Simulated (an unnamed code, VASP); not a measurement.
# SrO in two plane-wave programs, part 2 of 2

One calculation is typed for both programs; each brings its own data sets. How far apart do they land? The cell is taken from a series of runs on this material, whose earlier steps may have relaxed, scaled, displaced or heated it; both programs get it as it stands.

VASP 6.6.1 and the unnamed code.

So far. Step 2 (VASP: single point, HSE06): The run ends at a pressure of -0.32 GPa.

## (3) the unnamed code: single point, HSE06

Level of this step: the unnamed code beside VASP: Kohn-Sham DFT, plane waves, HSE06 (unnamed code).

The unnamed code runs on its PAW soft_1 files.

The same cell, functional, mesh and smearing now go to the unnamed code.

Input file input.yaml:

```yaml
crystal:
  lattice:
    - [3.69462768, 0.0, 0.0]
    - [0.0, 3.69462768, 0.0]
    - [0.0, 0.0, 5.0706199232]
  atoms:
    - { symbol: Sr, position: [0.0, 0.0, 0.0] }
    - { symbol: Sr, position: [0.5, 0.5, 0.5] }
    - { symbol: O, position: [0.0, 0.0, 0.5] }
    - { symbol: O, position: [0.5, 0.5, 0.0] }
kpoints:
  mp_grid: { grid: [5, 5, 4] }
scf:
  occupations: { method: fermi_dirac, width: 0.02 }
hamiltonian:
  xc: hse06
  pseudopotentials: { kind: paw, paw: { folder: soft_1 } }
basis:
  ecutwfc: 600
output:
  forces: true
  stress: true
```

Started as:

```bash
dft run input.yaml --threads 4 --pin off --max-ram 18432MiB --backend cpu --events-out ev --progress --plain --runs-dir out
```

Numbers of over 12 decimals in the logs are rounded to 6 here.

The log of the run:

```text
Warning: output.stress: scf.convergence.dr2_threshold = 1e-7 eV (the SCF's general default) is looser than the 4e-10 eV advised for a printed stress (1e-10 eV for each atom of the cell: 4). What an SCF threshold leaves in a stress goes as its square root, and in the free energy as the threshold itself, and one threshold admits the most on a small cell: [figures from the program's tests cut] Set scf.convergence.dr2_threshold to 4e-10 eV or tighter. The threshold is an SCF's pass mark: one that does not reach it within its budget of iterations ends unconverged, or closes short of it on a stop that the run arms, and scf.convergence.dr2_threshold's page says what that costs each kind of run
Warning: output.stress: scf.exx.energy_threshold = 1e-6 eV is looser than the 4e-8 eV advised for a stress under a hybrid functional (1e-8 eV for each atom of the cell: 4). Every SCF of the exchange loop can meet its threshold on dr2 while the loop round them stops early: no threshold on dr2 bounds what that leaves in the stress. Set scf.exx.energy_threshold to 4e-8 eV or tighter. The threshold is the loop's pass mark: a loop that does not reach it within its budget of cycles ends unconverged, and scf.exx.energy_threshold's page has the law
Engine: dft, aarch64-unknown-linux-gnu
Pseudopotentials: kind: paw
Pseudopotential: Sr, paw, valence charge 10, recommended cutoff 420 eV (normal), soft_1/Sr.paw
Pseudopotential: O, paw, valence charge 6, recommended cutoff 420 eV (normal), soft_1/O.paw
Functional definition: HSE06
  parameter a = 0.25
  parameter omega = 0.11/bohr
  exchange = pbe_x - a*pbe_x_sr(omega) + a*exact_x_sr(omega)
  correlation = pbe_c
Crystal: 4 atoms, lattice volume = 69.215 Å³
Basis set: ecut = 600 eV, 2349 PW (Γ), exchange–correlation on 60×60×90 points (8 copies of the dense FFT grid, shifted against one another)
Bands: 20, of which v1, the nominal top of the filled ones, is band 16 counted from 1 (15 counted from 0)
Symmetry: 32 space group operations
Space group: I4/mmm (ITA 139), of the structure as read, at distance tolerance 4.1e-5 Å
k-points: 18 of 100
Non-local potential: Sr, projectors of the file, l = 0: 3, l = 1: 2, l = 2: 2
Non-local potential: O, projectors of the file, l = 0: 2, l = 1: 2, l = 2: 1
PAW form: soft (Blöchl's): semilocal exchange-correlation on the pseudo side does not see the compensation charge
PAW frozen core: Sr, regenerated for the run's functional, and the local potential with it (the file was generated under x = pbe(κ = 0.804, μ = 0.219515), c = pbe(β = 0.066725))
PAW frozen core: O, regenerated for the run's functional, and the local potential with it (the file was generated under x = pbe(κ = 0.804, μ = 0.219515), c = pbe(β = 0.066725))
PAW one-centre angular grid: Sr, 110 points (default); XC on 64 Gauss nodes
PAW one-centre angular grid: O, 110 points (default); XC on 96 Gauss nodes
Initial density: superposition of atomic densities (chi_scale 0.1, normalization cell, long waves kept (reshape's long-wave potential 0.00 eV rms))
Initial wavefunctions: pseudopotential atomic-orbital guess
Functional: x = pbe(κ = 0.804, μ = 0.219515), c = pbe(β = 0.066725), warm-up for x = pbe(κ = 0.804, μ = 0.219515) + 0.25 (exact − pbe) at short range (hse, ω = 0.207870 Å⁻¹), c = pbe(β = 0.066725); HSE06 as pw.x's `hse` composes it (authors' and Libxc's form: `xc: wpbeh`)
SCF iter   1: F=—  HF=-8229.989863 eV  |F-HF|=—  |Δ(HF+E_count)|=         —  Δρ=8.57e-2  dr2=4.25e0  ethr=1.00e-1  ⟨swp⟩=7.2  Hψ=1280  notcnv=0
preconditioner: auto → none  [insulator: Δε(μ)=2.035 eV  Ē_g=14.657 eV  σ=0.020 eV  W_gap=1.00  n_scr=14 (ndim 8)  ℏωp=23.6 eV  f_vac=0.000  D(μ)=0.00/eV (n_scr^D=0)]
iter 2 solved again at ethr=6.49e-4 eV; its pass at ethr=1.33e-2 eV (dr2=2.08e-1 eV) is discarded
SCF iter   2: F=—  HF=-8229.212029 eV  |F-HF|=—  |Δ(HF+E_count)|=   7.78e-1  Δρ=1.62e-2  dr2=2.08e-1  ethr=6.49e-4  ⟨swp⟩=4.5  Hψ=1803  notcnv=0  defer=11
SCF iter   3: F=—  HF=-8229.261585 eV  |F-HF|=—  |Δ(HF+E_count)|=   4.96e-2  Δρ=7.81e-3  dr2=4.28e-2  ethr=6.49e-4  ⟨swp⟩=2.3  Hψ=728  notcnv=0  defer=6
SCF iter   4: F=-8229.292692 eV  HF=-8229.292318 eV  |F-HF|=3.74e-4  |Δ(HF+E_count)|=   3.07e-2  Δρ=1.11e-3  dr2=9.18e-4  ethr=1.34e-4  ⟨swp⟩=4.6  Hψ=953  notcnv=0  defer=13
SCF 1 stopped early in 4 iterations: F = -8229.292692 eV  dr2 = 9.18e-4
  greatest PAW one-centre occupation: 0.987 electrons in one spin orbital (limit 2), on the Sr atom at site 1 (counted from 0), in its partial waves of l = 0
Initial density: handed on by an earlier stage of this run
Initial wavefunctions: those handed on with the density
Functional: x = pbe(κ = 0.804, μ = 0.219515) + 0.25 (exact − pbe) at short range (hse, ω = 0.207870 Å⁻¹), c = pbe(β = 0.066725); HSE06 as pw.x's `hse` composes it (authors' and Libxc's form: `xc: wpbeh`)
Exchange kernel: α = 0.2500, screened, ω = 0.2079 Å⁻¹, Wigner–Seitz truncation, v(0) = 1044.0837 eV·Å³, q-mesh 5×5×4, nearest image of the exchange supercell L = 18.47 Å, pair-density grid 24×24×30, without the augmentation charges, whose exchange is taken in its separable form by FFT convolution over the k-point mesh (sized by the pseudopotential files, 30×30×45 at the most), smooth part of the exact exchange by density-matrix convolution
Frozen-core exchange: fock
SCF iter   1: F=—  HF=-8233.994435 eV  |F-HF|=—  |Δ(HF+E_count)|=         —  Δρ=8.12e-3  dr2=7.72e-2  ethr=2.87e-5  ⟨swp⟩=5.7  Hψ=1487  notcnv=0
preconditioner: auto → none  [insulator: Δε(μ)=4.830 eV  Ē_g=16.871 eV  σ=0.020 eV  W_gap=1.00  n_scr=14 (ndim 8)  ℏωp=23.6 eV  f_vac=0.000  D(μ)=0.00/eV (n_scr^D=0)]
SCF iter   2: F=—  HF=-8233.975598 eV  |F-HF|=—  |Δ(HF+E_count)|=   1.88e-2  Δρ=3.01e-3  dr2=5.26e-3  ethr=2.87e-5  ⟨swp⟩=4.5  Hψ=1126  notcnv=0
SCF iter   3: F=—  HF=-8233.984788 eV  |F-HF|=—  |Δ(HF+E_count)|=   9.19e-3  Δρ=7.63e-4  dr2=1.61e-4  ethr=1.24e-5  ⟨swp⟩=3.6  Hψ=937  notcnv=0  defer=1
SCF iter   4: F=—  HF=-8233.984862 eV  |F-HF|=—  |Δ(HF+E_count)|=   7.33e-5  Δρ=4.12e-4  dr2=9.18e-5  ethr=4.85e-7  ⟨swp⟩=3.7  Hψ=891  notcnv=0  defer=1
SCF iter   5: F=-8233.984841 eV  HF=-8233.984845 eV  |F-HF|=4.14e-6  |Δ(HF+E_count)|=   1.64e-5  Δρ=8.83e-5  dr2=6.39e-6  ethr=2.83e-7  ⟨swp⟩=3.0  Hψ=758  notcnv=0
SCF 2 stopped early in 5 iterations: F = -8233.984841 eV  dr2 = 6.39e-6
  greatest PAW one-centre occupation: 0.988 electrons in one spin orbital (limit 2), on the Sr atom at site 1 (counted from 0), in its partial waves of l = 0
hybrid outer 1: dexx = +1.230e-2 eV, tail = 2.39e-5 eV
Exchange kernel: α = 0.2500, screened, ω = 0.2079 Å⁻¹, Wigner–Seitz truncation, v(0) = 1044.0837 eV·Å³, q-mesh 5×5×4, nearest image of the exchange supercell L = 18.47 Å, pair-density grid 24×24×30, without the augmentation charges, whose exchange is taken in its separable form by FFT convolution over the k-point mesh (sized by the pseudopotential files, 30×30×45 at the most), smooth part of the exact exchange by density-matrix convolution
Frozen-core exchange: fock
SCF iter   1: F=—  HF=-8233.984781 eV  |F-HF|=—  |Δ(HF+E_count)|=         —  Δρ=4.90e-5  dr2=1.21e-6  ethr=3.73e-7  ⟨swp⟩=5.9  Hψ=893  notcnv=0
preconditioner: auto → none  [insulator: Δε(μ)=4.665 eV  Ē_g=16.850 eV  σ=0.020 eV  W_gap=1.00  n_scr=14 (ndim 8)  ℏωp=23.6 eV  f_vac=0.000  D(μ)=0.00/eV (n_scr^D=0)]
SCF iter   2: F=—  HF=-8233.984781 eV  |F-HF|=—  |Δ(HF+E_count)|=   8.56e-8  Δρ=2.63e-5  dr2=2.58e-7  ethr=3.63e-9  ⟨swp⟩=4.0  Hψ=986  notcnv=0
SCF iter   3: F=—  HF=-8233.984781 eV  |F-HF|=—  |Δ(HF+E_count)|=   3.14e-8  Δρ=8.64e-6  dr2=8.00e-8  ethr=6.51e-10  ⟨swp⟩=4.0  Hψ=871  notcnv=0
SCF iter   4: F=—  HF=-8233.984781 eV  |F-HF|=—  |Δ(HF+E_count)|=   4.18e-7  Δρ=1.26e-5  dr2=8.08e-8  ethr=1.37e-10  ⟨swp⟩=5.0  Hψ=1210  notcnv=0  defer=1
SCF iter   5: F=-8233.984781 eV  HF=-8233.984781 eV  |F-HF|=7.08e-9  |Δ(HF+E_count)|=   1.93e-8  Δρ=4.10e-6  dr2=1.03e-8  ethr=1.37e-10  ⟨swp⟩=3.3  Hψ=771  notcnv=0
SCF 3 converged in 5 iterations: F = -8233.984781 eV  dr2 = 1.03e-8
  Residual-converged pass: ⟨swp⟩=3.9  Hψ=898  notcnv=0  max |occ|·‖R‖ = 2.4e-6 eV (tolerance 2.4e-6 eV)  dr2=9.82e-9  dr2_onsite=6.89e-10  max |Δocc| = 0.0e0
hybrid outer 2: dexx = +5.232e-7 eV, tail = 2.64e-8 eV, Δε = 2.84e-3 eV (about 1.10e-4 eV left of the loop's levels)
hybrid SCF converged: 2 outer / 10 inner (+4 warm-up), last move |dexx| = 5.23e-7 eV, tail = 2.64e-8 eV
Stability not checked: this state was not tested for a lower state beside it, because the functional holds exact exchange (a hybrid, or Hartree-Fock), whose exchange loop this test does not read (fock_operator; see scf.lower_state_search)
Free energy (F): -8233.984781 eV
Frozen-core exchange: fock
Harris-Foulkes:  -8233.984781 eV  (|F-HF|=7.08e-9)
Internal energy: -8233.984781 eV  (E = F + TS)
E sigma→0 (E₀):  -8233.984781 eV
Fermi energy:    9.088105 eV
--- Per-component energies (eV) ---
  E_band       = -177.655465
  E_kinetic    = 809.567805
  E_local      = -1778.804371  (includes V_loc(G=0)·N_el)
  E_nonlocal   = 567.045221
  E_hartree    = 476.189060
  E_xc         = -398.351550
  E_vxc        = -398.447011  (∫ρ·V_xc dr)
  E_exx        = -85.824010  (= α·E_x^exact, valence–valence)
  E_paw        = -5723.889175  (= ΣΔE_a)
  E_vpaw       = -157.744752  (= ΣTr[D̂ρ^β])
  E_aug_tail   = 0.000371  (compensation charges beyond the density's cutoff)
  E_ewald      = -2099.120770
  E_core_change = -0.797357  (= ΣΔE_core)
  E_smearing   = -0.000000  (= −TS)
  E_closure    = -0.000006  (closes the sum)
  Σ components = -8233.984781   (vs F -8233.984781, Δ=1.82e-12)
--- Forces (eV/Å), atoms counted from 1 ---
  atom   1  Sr    -0.00000000     0.00000000    -0.00000000
  atom   2  Sr     0.00000000    -0.00000000    -0.00000000
  atom   3  O      0.00000000     0.00000000     0.00000000
  atom   4  O      0.00000000    -0.00000000     0.00000000
  max |Σ_I F_I| component: 1.59e-29 eV/Å
--- Stress (GPa, compression-positive) ---
       -2.071218       0.000000       0.000000
        0.000000      -2.071218       0.000000
        0.000000       0.000000       1.621077
  P = ⅓ Tr σ = -0.8405 GPa (-8.405 kbar)
--- Band table (eV; the first three rows and the last of 18) ---
  k-point 0: bands = [... 12 lower, 6.5661, 6.6745, 6.6745, 6.7540, 11.4197, 12.0322]
  k-point 1: bands = [... 12 lower, 6.5276, 6.5276, 6.5924, 6.5924, 11.7362, 12.7427]
  k-point 2: bands = [... 12 lower, 6.5023, 6.5023, 6.5023, 6.5023, 12.6441, 12.6441]
  k-point 17: bands = [... 12 lower, 5.9407, 5.9407, 6.1703, 6.1703, 14.5541, 14.5541]
  guard bands above this table: 2 of the run's 20 bands. The solve was not asked for them (output.publish_guard_bands: true or output.eigenvalues: true publishes all)
```

Together with a second run for the bands (not shown), it took 6.9 min on 4 threads of Arm Neoverse V2, shared host.

The column dr2 measures how far the density is from self-consistency, as an energy; F and HF (Harris–Foulkes) agree once it is small.

The run ends at a pressure of -0.84 GPa.

## (4) Differences

Known differences besides the potentials themselves: exact exchange at q = 0 is treated differently, which shows on coarse meshes; VASP keeps PBE cores, the unnamed code makes them for the functional; the cutoff is 600 eV in the unnamed code and 520 eV in VASP; VASP takes a coarser grid for exact exchange (PRECFOCK = Fast). Total energies have different zeros and are not compared.

Compared:

```csv
quantity,unnamed code,VASP,difference
pressure (GPa),-0.84,-0.32,-0.52
gap on the k mesh (eV),4.666,4.613,+0.053
```

A gap on the mesh is an upper bound, since the band edges may lie between its points.

## (5) Summary of results

- difference in gap on the k mesh (single point, HSE06): 0.053 eV
- difference in pressure (single point, HSE06): -0.52 GPa

In words: The difference in gap on the k mesh is 0.053 eV (single point, HSE06), within the 0.08 eV picked in this series as the mark of a large difference. Such differences can come from data sets, numerical settings and the points named under the comparisons, not from the functional's error against experiment.

[Lines on the potential files, build, host, timing and source positions are cut from VASP's logs without a mark.]

[Logs are printed without paths, hosts, clocks, repeated set-up lines and the standing remarks that a program may print on its own settings, such as how far it seeks lower states.]

[Hosts, paths, dates, database ids (printed as entryN), source tags and the programs' standing remarks are cut or masked in the printed files.]

[VASP runs that did not converge can be left out without a line of their own.]
